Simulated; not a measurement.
**Computed properties of LaY3N4 (ordering on wurtzite)**

All numbers come from a plane-wave code. All values are calculated for a non-magnetic cell, which may be hypothetical.

Structure: LaY3N4 as one 8-atom ordering (Pm) on the wurtzite lattice (no longer in that coordination), at its r2SCAN minimum. Space group Pm (No. 6), monoclinic; conventional cell a = 5.124 Å, b = 4.036 Å, c = 7.087 Å, β = 90.0°, 18.32 Å³ an atom. Around Y lie 5 N at 2.32–2.78 Å; around Y lie 5 N at 2.26–2.73 Å; around La lie 5 N at 2.41–2.62 Å; around N lie 4 Y at 2.30–2.78 Å and 1 La at 2.46 Å; around N lie 3 Y at 2.26–2.78 Å and 2 La at 2.41 Å; around N lie 5 Y at 2.32–2.73 Å; around N lie 3 Y at 2.37–2.41 Å and 2 La at 2.51–2.62 Å.

```xyz
8
Lattice="5.1238 0.0000 0.0021 0.0000 4.0362 0.0000 0.0023 0.0000 7.0868" Properties=species:S:1:pos:R:3 pbc="T T T"
Y     0.2307    0.0000    4.7647
Y     0.2217    2.0181    1.1249
Y     2.8119    2.0181    5.9152
La    2.8144    0.0000    2.3781
N     3.0120    0.0000    4.8286
N     3.0057    2.0181    1.0795
N     0.4134    2.0181    5.9028
N     0.3089    0.0000    2.3587
```

On this one geometry the levels give:
```csv
level,k mesh,gap (eV),kind,edges,least direct gap (eV),rough cost
PBE,6×6×4,1.29,indirect,Γ → Γ–Z (0.67),1.43,70 core-seconds
PBE+SOC,6×6×4,1.27,indirect,Γ → Γ–Z (0.66),1.38,7 core-minutes
r2SCAN,6×6×4,1.58,indirect,Γ → Γ–Z (0.66),1.71,100 core-seconds
HSE06,4×4×2,2.21,indirect,Γ → Γ–Z (0.66),2.36,8 core-minutes
PBE0,4×4×2,2.91,indirect,Γ → Γ–Z (0.66),3.07,9 core-minutes
```
PBE, PBE+SOC: smearing of 0.02 eV; the others have fixed occupations.
Wave cutoffs: 420 eV, 500 eV (r2SCAN).
Points off the special ones are mesh points or PBE's searched band edges, reused at the other levels.
Costs come from shared machines and give only the order; PBE's includes the band path. The runs had 4 threads of Arm Neoverse V2, with other jobs on the host.

HSE06 gives an indirect gap of 2.21 eV, from Γ to Γ–Z (0.66 of the way from Γ); the least direct gap is 2.36 eV at Γ–Z (0.60 of the way from Γ). Spin-orbit coupling changes the PBE gap by -0.030 eV, to 1.27 eV.

r2SCAN covers 31 % of the step from PBE to HSE06, while HSE06 needs about 5 times r2SCAN's rough cost (on a coarser mesh). For gaps to 0.1 eV, spin-orbit coupling (up to 0.04 eV here) can be left out. All these functionals give a gap of the same kind, indirect.

Only the levels marked +SOC include spin-orbit coupling.
